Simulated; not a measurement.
BiF3 (P6/mmm) at 4 levels of theory

One geometry, relaxed with PBE; plane waves with PAW potentials, scalar-relativistic unless the row names spin-orbit coupling. No spin polarisation but for the spin–orbit row. Gaps are the least over mesh and band path; pressure is positive in compression, and isn't given for hybrids.

```cif
data_structure
_symmetry_space_group_name_H-M 'P6/mmm'
_symmetry_Int_Tables_number 191
_cell_length_a 4.2430
_cell_length_b 4.2430
_cell_length_c 4.5627
_cell_angle_alpha 90.000
_cell_angle_beta 90.000
_cell_angle_gamma 120.000
_cell_volume 71.14
loop_
_atom_site_label
_atom_site_type_symbol
_atom_site_symmetry_multiplicity
_atom_site_Wyckoff_symbol
_atom_site_fract_x
_atom_site_fract_y
_atom_site_fract_z
_atom_site_occupancy
Bi1 Bi 1 b 0.00000 0.00000 0.50000 1
F1 F 2 d 0.33333 0.66667 0.50000 1
F2 F 1 a 0.00000 0.00000 0.00000 1
```

```json
{"level": "PBE", "cutoff (eV)": "420", "k mesh": "6×6×6", "gap (eV)": "4.22", "pressure (GPa)": "0.0"}
```

What comes out on the same cell with r2SCAN, HSE06, PBE with spin-orbit coupling?

```
                       level  cutoff (eV)  k mesh  gap (eV)  pressure (GPa)
                      r2SCAN          500   6×6×6      4.74            -3.0
                       HSE06          420   6×6×4      5.51               -
PBE with spin-orbit coupling          420   6×6×6      3.05             0.2
```

Spin-orbit coupling matters for the bands of heavy elements and enters only rows that name it.

The structure comes from a generated guess; another structure or a mixture of phases may lie lower.

Wall time of the runs with 4 atoms in the input, where recorded: PBE cell relaxation, 7.8 s; PBE single point, 30 s; r2SCAN single point, 45 s; PBE single point with spin-orbit coupling, 63 s; HSE06 single point, 9.5 min. They ran on one thread of Arm Neoverse V1. The times give a sense of scale, and aren't a controlled comparison. The hosts were shared, so the times are rough. The program was a development build.
